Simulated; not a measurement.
**YTl₄P: competing structures**

These are results of DFT PBE, scalar-relativistic, plane waves, PAW, not measurements. All cells share a 420 eV cutoff and Γ-centred k meshes spaced at most about 0.3 Å⁻¹ (about 0.25 or finer for metals, 2π included). No spin polarisation.

Energies over the elements count from the elements' standard structures at the same level, with no fitted energy shifts. The references include black phosphorus.

All energies are static (0 K, no zero-point motion). Only the structures computed here compete, so a lower one can exist. These runs have no spin–orbit coupling, which can matter for Tl. The reference form of P is held partly by dispersion forces, which this level lacks.

Invented guesses were relaxed alike, and ends that match in structure were merged. ΔE counts from the first row. Coordination counts Tl or Y atoms around P (for each partner element, those within 1.25 times its shortest distance or 1.15 times the sum of covalent radii, where it is the nearest in units of that sum or under 1.3; a plus sign parts groups by distance over the sum of covalent radii; the shortest distance is added where it exceeds 1.18 times the sum of covalent radii).

| # | reached from | type and space group | atoms | Å³/atom | coordination | ΔE (meV/atom) | gap on mesh (eV) |
| --- | --- | --- | --- | --- | --- | --- | --- |
| 1 | a relaxed cell, shaken at random and relaxed again | P1 (No. 1) | 6 | 28.6 | P 2+8 | 0 | 0.00 |
| 2 | random cell | P6/mmm (No. 191) | 6 | 28.7 | P 2 | 180 | 0.00 |
| 3 | random cell | P6/mmm (No. 191) | 6 | 27.6 | P 2 | 214 | 0.00 |
| 4 | random cell | P-6m2 (No. 187) | 6 | 34.2 | P 2 | 269 | 0.00 |
| 5 | GdCu4Pd type (R3m) | R3m (No. 160) | 6 | 27.6 | P 9+3 from 3.0 Å | 288 | 0.00 |

The lowest: Space group P1 (No. 1), triclinic, a = 5.469 Å, b = 6.214 Å, c = 6.232 Å, α = 71.4°, β = 65.0°, γ = 65.1°. Y is surrounded by 2 P at 2.73–2.74 Å and 8 Tl at 3.25–3.39 Å; around Tl on its first site lie 1 P at 3.02 Å, 2 Y at 3.30–3.36 Å, 5 Tl at 3.40–3.50 Å, 1 P at 3.69 Å, 4 Tl at 3.81–4.11 Å and 1 Tl at 4.34 Å; around Tl on its second site lie 1 P at 3.21 Å, 2 Y at 3.29–3.39 Å, 5 Tl at 3.39–3.56 Å, 1 P at 3.50 Å and 4 Tl at 3.81–4.11 Å; Tl on its third site has 1 P at 3.15 Å, 2 Y at 3.25–3.38 Å, 6 Tl at 3.40–3.74 Å and 1 P at 3.44 Å; P has 2 Y at 2.73–2.74 Å, 4 Tl at 3.02–3.21 Å and 4 Tl at 3.44–3.69 Å; 1 more site not described. Its energy over the elements is −0.20 eV/atom. A negative formation energy is needed for stability but isn't enough: competing phases decide. An observed structure of this formula, if there is one, may be missing.

```
Y Tl P
1.0
     5.46934    0.00000    0.00000
     2.61798    5.63519    0.00000
     2.63531    0.97076    5.56367
Y Tl P
1 4 1
Cartesian
  5.1709 5.5896 0.0378
  6.7955 3.5681 4.4588
  4.1179 1.5847 2.5664
  3.9932 5.1099 3.0320
  6.9095 2.9732 1.0166
  5.2802 0.0216 0.0157
```

The second: Space group P6/mmm (No. 191), hexagonal, a = 5.783 Å, c = 5.955 Å. Y has 2 P at 2.98 Å and 6 Tl at 3.34 Å; around Tl on its first site lie 2 Tl at 2.98 Å, 3 Y at 3.34 Å and 3 Tl at 3.34 Å; around Tl on its second site lie 2 Tl at 2.98 Å, 3 P at 3.34 Å and 3 Tl at 3.34 Å; P is surrounded by 2 Y at 2.98 Å and 6 Tl at 3.34 Å. Counting Tl or Y atoms around P, the first has P 2+8 and the second has P 2. Cells relaxed within their symmetry can be saddle points. Some structure types and database cells were kept out of the candidates from the start, so a known form may be missing.
